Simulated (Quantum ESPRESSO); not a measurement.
Runs of Quantum ESPRESSO 7.5 on ReSe2. It takes space group P-3m1 (No. 164, trigonal). Conventional cell: a = 3.721 Å, b = 3.721 Å, c = 6.002 Å, α = 90.00°, β = 90.00°, γ = 120.00°. Re (site symmetry -3m) has 6 Se at 2.63 Å as nearest neighbours. Se (site symmetry 3m) has 3 Re at 2.63 Å as nearest neighbours. The cell comes from a database or a generator and needn't be the stable form of this composition.

```csv
level,form of the LDA correlation,gap on the mesh (eV),pressure (GPa),moment (μB),largest force (eV/Å)
PBEsol+U,-,(b),-3.5,3.00,0.81
revPBE+U,-,1.18,2.7,3.00,(a)
PW91+U,-,1.08,0.5,3.00,0.53
RPBE+U,-,1.21,3.4,3.00,0.37
LDA+U,PZ81,0.66,-6.9,3.00,1.11
```

Alike in all rows: task single point; potentials or basis SPMS 1.0 PBE; spin collinear, ferromagnetic start; Re d U = 5 eV; cell as given; k mesh 6 × 6 × 3; cutoff (eV) 952; smearing gaussian 0.05 eV.

Q: Fill in the values left out.

A: (a) 0.41; (b) 0.96.

Caveats: the potentials were made for another functional, which shifts forces and pressure; spin-orbit coupling is left out, which moves the levels of the heavy elements; an odd mesh through Γ misses points on the zone boundary, where band edges often lie; this functional lacks dispersion, which binds the layers, so the pressure and a relaxed spacing across them are unreliable (some runs).

A k mesh can miss the band edges, and the runs leave out spin-orbit coupling on Re, Se.

Runs at the PBE level aren't shown here.

Wall time of the runs with 3 atoms in the input: RPBE+U single point, 40 s; PW91+U single point, 41 s; revPBE+U single point, 41 s; LDA+U single point, 42 s; PBEsol+U single point, 43 s. They ran on 2 MPI ranks of Arm Neoverse V2. Launch command: `OMP_NUM_THREADS=1 mpirun -n 2 pw.x -nk 2 -in pw.in > pw.out`. The times give a sense of scale, and aren't a controlled comparison. The hosts were shared, so the times are rough.
